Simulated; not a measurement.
## LaS (rocksalt structure)

Method: HSE06, scalar-relativistic; no spin polarisation; PAW, 420 eV, 6×6×6 k-mesh, Gaussian smearing of 0.05 eV. The datasets are the program's generated set soft_2.

```yaml
crystal:
  lattice:
    - [0.00000, 2.92750, 2.92750]
    - [2.92750, 0.00000, 2.92750]
    - [2.92750, 2.92750, 0.00000]
  atoms:
    - { symbol: La, position: [0.50000, 0.50000, 0.50000] }
    - { symbol: S, position: [0.00000, 0.00000, 0.00000] }
```

The start was a prototype's sites filled with these elements; the Crystallography Open Database holds the compound in this structure.

The volume is at zero pressure for this level.

The cell has space group Fm-3m (read at 0.01 Å). In it the stress is 0.00, 0.00, 0.00, 0.00, 0.00, 0.00 GPa and the largest force component 0.000 eV/Å. Each change below starts from this cell, without further relaxation. Stress is in GPa, positive in compression, in the order xx, yy, zz, yz, xz, xy; energies are counted from the cell above and are free energies with the smearing's entropy, which match forces and stress in a metal.

What happens when atom 1 (La) is moved by 0.20 Å along z?

The energy changes by 135.2 meV per cell, and the force on it along the shift is -1.404 eV/Å (−F/u = 7.02 eV/Å²). Stress: 0.12, 0.12, 3.70, 0.00, 0.00, 0.00.
```
atom  Fx (eV/Å)     Fy      Fz
 La1      0.000  0.000  -1.404
  S2      0.000  0.000   1.404
```
In a harmonic crystal the energy would rise by −½F·u = ½ × 7.02 × 0.20² eV = 140.4 meV, close to the run's value; the rest is anharmonic or numerical.

What stress follows from an engineering strain of 3 % in xx, atoms carried along?

-5.05, -0.82, -0.82, 0.00, 0.00, 0.00 GPa; the energy changes by 24.8 meV per cell.
The change of the stress over the strain gives a clamped-atom stiffness of about 168 GPa for this component, a secant value that lies under the elastic constant in tension and over it in compression, by several per cent for each per cent of strain.

For elements this heavy, spin–orbit coupling would shift levels and gaps; it isn't included here. The cell is a metal with an odd number of electrons, and spin polarisation wasn't tried. Pressures of hybrids are less tightly converged. For a metal under a hybrid functional this mesh is coarse.

Run times: 3 timed runs behind this (HSE06 single point; inputs of 2 atoms) needed 27 s to 3.1 min of wall time each, on 4 threads of Intel Xeon Platinum 8259CL (Skylake/Cascade Lake). Launch command: `dft run input.yaml --threads 4 --pin off --max-ram 8192MiB --backend cpu --events-out ev --progress --plain --runs-dir out`. The hosts were shared, and the program was a development build.
